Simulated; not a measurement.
The calculation used DFT PBE, scalar-relativistic, plane waves, PAW. All cells share a 420 eV cutoff and Γ-centred k meshes spaced at most about 0.3 Å⁻¹ (about 0.25 or finer for metals, 2π included). No spin polarisation.

Temperature and zero-point effects are left out.

Question: Which of these relaxed structures of Si4F is the lowest in energy?
1.

```
CELL_PARAMETERS angstrom
5.07169 0.00000 0.00000
-2.53584 4.39221 0.00000
0.00000 0.00000 3.88487
ATOMIC_POSITIONS crystal
Si 0.50000 0.00000 0.00000
Si 0.00000 0.50000 0.00000
Si 0.50000 0.50000 0.00000
Si 0.00000 0.00000 0.00000
F 0.00000 0.00000 0.50000
```

2.

```
CELL_PARAMETERS angstrom
-2.44602 2.44602 3.98198
2.44602 -2.44602 3.98198
2.44602 2.44602 -3.98198
ATOMIC_POSITIONS crystal
Si 0.50000 0.50000 0.50000
Si 0.00000 0.00000 0.50000
Si 0.50000 0.00000 0.00000
Si 0.00000 0.50000 0.00000
F 0.50000 0.50000 0.00000
```

3.

```
CELL_PARAMETERS angstrom
-2.10703 2.10703 4.66708
2.10703 -2.10703 4.66708
2.10703 2.10703 -4.66708
ATOMIC_POSITIONS crystal
Si 0.75000 0.25000 0.50000
Si 0.25000 0.75000 0.50000
Si 0.37770 0.37770 0.00000
Si 0.62230 0.62230 0.00000
F 0.00000 0.00000 0.00000
```

Answer: 3. The next of these, cell 1, lies 279 meV/atom higher. Forms: cell 3 I4/mmm; cell 1 P6/mmm; cell 2 I4/mmm. Counting Si atoms around F (those within 1.25 times the shortest such distance or 1.15 times the sum of covalent radii; a plus sign parts nearer from farther groups; the shortest distance is added where it is long for a bond): cell 3 has F 16+2 from 3.1 Å; cell 1 has F 2; cell 2 has F 8 from 2.6 Å. Cell 3 holds Si–Si bonds in all directions (shortest 2.28 Å); cell 1 holds Si–Si nets (shortest 2.54 Å); cell 2 holds Si–Si nets (shortest 2.45 Å). All come from invented guesses. Shaken at random and relaxed again, cell 1 falls into a cell with space group Pm (No. 6), 0.40 eV/atom lower and the lowest form computed, so it is a saddle point or a shallow minimum.

Cells without such a test can be saddle points. Some candidate types were left out of the draw beforehand, so a known form may be missing.
